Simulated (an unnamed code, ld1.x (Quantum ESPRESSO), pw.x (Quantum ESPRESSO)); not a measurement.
Equation-of-state test of one TM potential (Li (Z = 3))

- Element: lithium (Li)
- Generator: ld1.x (Quantum ESPRESSO) 7.5
- Type: norm-conserving Troullier–Martins (Kleinman–Bylander form)
- Functional: PBE
- Relativity: scalar-relativistic
- Frozen core: [He]
- Valence charge: 1
- Reference configuration: 2s0.75 2p0.25
- Partial waves: 2p (bound): rc 4.20 bohr; 2s (bound): rc 2.40 bohr
- Local potential: the s channel
- Core correction: none

Atomic tests: cutoffs needed: 6 Ry and 6 Ry (the cutoffs (Ry, on a coarse ladder) from which the occupation-weighted sum of valence levels, in a spherical-Bessel basis at the reference potential, stays within 10 and 1 mRy of its value at 400 Ry); ghost test: no extra level below or beside the all-electron valence levels (p, s, d, f tested) (spherical-Bessel basis up to 400 Ry, 20 bohr box); largest excitation error: +4.6 meV (all-electron minus pseudo) for 2s0.5 2p0, out of 3 test configurations.

Crystal test: bcc Li in pw.x 7.5, no spin, 13³ k-points, Fermi–Dirac smearing 0.01 Ry, cutoffs 35/140 Ry. The reference is all-electron LAPW (unnamed code) with the same functional, mesh and smearing; V0 and B0 come from Birch–Murnaghan fits to the pressures at five volumes. Errors are pseudo minus all-electron; Δ is the rms difference of the E(V) curves that follow from these fits, minima aligned, over ±6 % about the mean V0. Mesh and smearing are coarse, so the numbers serve the comparison and aren't converged zero-temperature values; the lattice is a test structure that the element need not adopt.

```tsv
V (Å³/atom)	P all-electron (GPa)	P pseudo (GPa)
19.352	0.71	-0.18
19.862	0.30	-0.49
20.371	-0.05	-0.77
20.880	-0.38	-1.02
21.390	-0.67	-1.24
```

All-electron: a0 = 3.436 Å (V0 = 20.29 Å³/atom), B0 = 13.8 GPa.

Pseudopotential: mean pressure error (GPa): -0.72. The pressure does not cross zero within the volumes sampled, so no fit is given. The largest radius (4.20 bohr) exceeds half the bond length (2.82 bohr), so the spheres overlap, which is one possible source of error among others. This is a poor potential for the solid.

Task: At the middle volume, how do free energy and pressure move when the wave cutoff is lowered (ecutrho kept at four times it)?

Result:

| cutoff (Ry) | shift of F (meV/atom) | shift of P (GPa) |
| --- | --- | --- |
| 16 | +0.6 | -0.01 |
| 21 | +0.1 | -0.00 |
| 28 | +0.0 | +0.00 |

The run at the middle volume (84 k-points, 7 iterations) took about 3.9 s on one core of a shared host (Neoverse-V1, 32 threads, 247 GiB, load 15).
